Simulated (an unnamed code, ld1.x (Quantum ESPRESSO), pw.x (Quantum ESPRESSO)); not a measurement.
**From atom to crystal: RRKJ potential for silicon**

Si, norm-conserving RRKJ (Kleinman–Bylander form), made with ld1.x (Quantum ESPRESSO) 7.5 (LDA (PW92), scalar-relativistic). Core [Ne], reference 3s2 3p2. Waves: 3s (bound): rc 1.50 bohr; 3p (bound): rc 1.75 bohr; 3d channel at 0.2 Ry: rc 1.90 bohr. Local part: the d channel. Core correction: none. rho0 = 0.01.

Atomic tests: cutoffs needed: 15 Ry and 40 Ry (the cutoffs (Ry, on a coarse ladder) from which the occupation-weighted sum of valence levels, in a spherical-Bessel basis at the reference potential, stays within 10 and 1 mRy of its value at 400 Ry); ghost test: no extra level below or beside the all-electron valence levels (s, p, d, f tested) (spherical-Bessel basis up to 400 Ry, 20 bohr box); largest excitation error: +256 meV (all-electron minus pseudo) for 3s1 3p0, out of 7 test configurations.

Crystal test: fcc Si in pw.x 7.5, no spin, 15³ k-points, Fermi–Dirac smearing 0.01 Ry, cutoffs 50/200 Ry. The reference is all-electron LAPW (unnamed code) with the same functional, mesh and smearing; V0 and B0 come from Birch–Murnaghan fits to the pressures at five volumes. Errors are pseudo minus all-electron; Δ is the rms difference of the E(V) curves that follow from these fits, minima aligned, over ±6 % about the mean V0. Mesh and smearing are coarse, so the numbers serve the comparison and aren't converged zero-temperature values; the lattice is a test structure that the element need not adopt.

All-electron: a0 = 3.818 Å (V0 = 13.92 Å³/atom), B0 = 90.0 GPa.

Q: How far does the potential miss the all-electron equation of state?

A: mean pressure error (GPa): -1.11; a0 (Å): 3.803; a0 error (%): -0.41; B0 error (%): +0.6; Δ (meV/atom): 3.3.

| V (Å³/atom) | P all-electron (GPa) | P pseudo (GPa) |
| --- | --- | --- |
| 13.158 | 5.68 | 4.35 |
| 13.504 | 2.89 | 1.69 |
| 13.850 | 0.45 | -0.65 |
| 14.196 | -1.71 | -2.71 |
| 14.543 | -3.61 | -4.53 |

Q: At the middle volume, how do free energy and pressure move when the wave cutoff is lowered (ecutrho kept at four times it)?

A:

```csv
cutoff (Ry),shift of F (meV/atom),shift of P (GPa)
22,+82.1,-0.38
30,+43.7,-1.00
40,+9.1,-0.43
```

The run at the middle volume (120 k-points, 5 iterations) took about 5.7 s on one core of a shared host (Neoverse-V1, 32 threads, 247 GiB, load 23).
